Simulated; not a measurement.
Theory: DFT PBE, scalar-relativistic, plane waves, PAW. Settings: cutoff 420 eV, Γ-centred meshes spaced at most about 0.3 Å⁻¹, and about 0.25 Å⁻¹ or finer for metals (2π included), Gaussian smearing. No spin polarisation.

These are static total energies at zero pressure.

Two forms of SnBi5O2 were relaxed alike.

A.

```xyz
8
Lattice="3.4037 0.0000 0.0000 -1.7018 2.9477 0.0000 0.0000 0.0000 20.4342" Properties=species:S:1:pos:R:3 pbc="T T T"
Sn    0.0000    0.0000    0.0000
Bi    1.7018    0.9826    4.2509
Bi    0.0000    1.9651   16.1833
Bi    0.0000    1.9651    7.1210
Bi    0.0000    0.0000   10.2171
Bi    1.7018    0.9826   13.3132
O     0.0000    1.9651    0.9641
O     1.7018    0.9826   19.4701
```

B.

```xyz
8
Lattice="2.9215 -1.6867 0.0000 2.9215 1.6867 0.0000 -2.0514 0.0000 21.5928" Properties=species:S:1:pos:R:3 pbc="T T T"
Sn    1.8958    0.0000   10.7964
Bi   -0.0101    0.0000    6.5347
Bi    3.8018    0.0000   15.0581
Bi   -0.0096    0.0000    3.3795
Bi    0.0000    0.0000    0.0000
Bi    3.8012    0.0000   18.2133
O    -0.0518    0.0000    9.8182
O     3.8434    0.0000   11.7746
```

Question: Which form is favoured at zero pressure, and by what margin per atom?

Answer: B is lower, by 94 meV/atom. A has space group P-3m1 (No. 164), 25.6 Å³/atom and no gap on its mesh; B has space group C2/m (No. 12), 26.6 Å³/atom and no gap. Counting Bi or Sn atoms around O (for each partner element, those within 1.25 times its shortest distance or 1.15 times the sum of covalent radii, where it is the nearest in units of that sum or under 1.3), A and B both have O 3. Origin: A, invented; B, invented, then shaken at random and relaxed again.

Spin–orbit coupling, which can matter for Bi, is left out. In P-3m1, C2/m an odd number of electrons in the primitive cell allows no gap without spin; a larger cell or a magnetic state could open one. Cells relaxed within their symmetry can be saddle points.
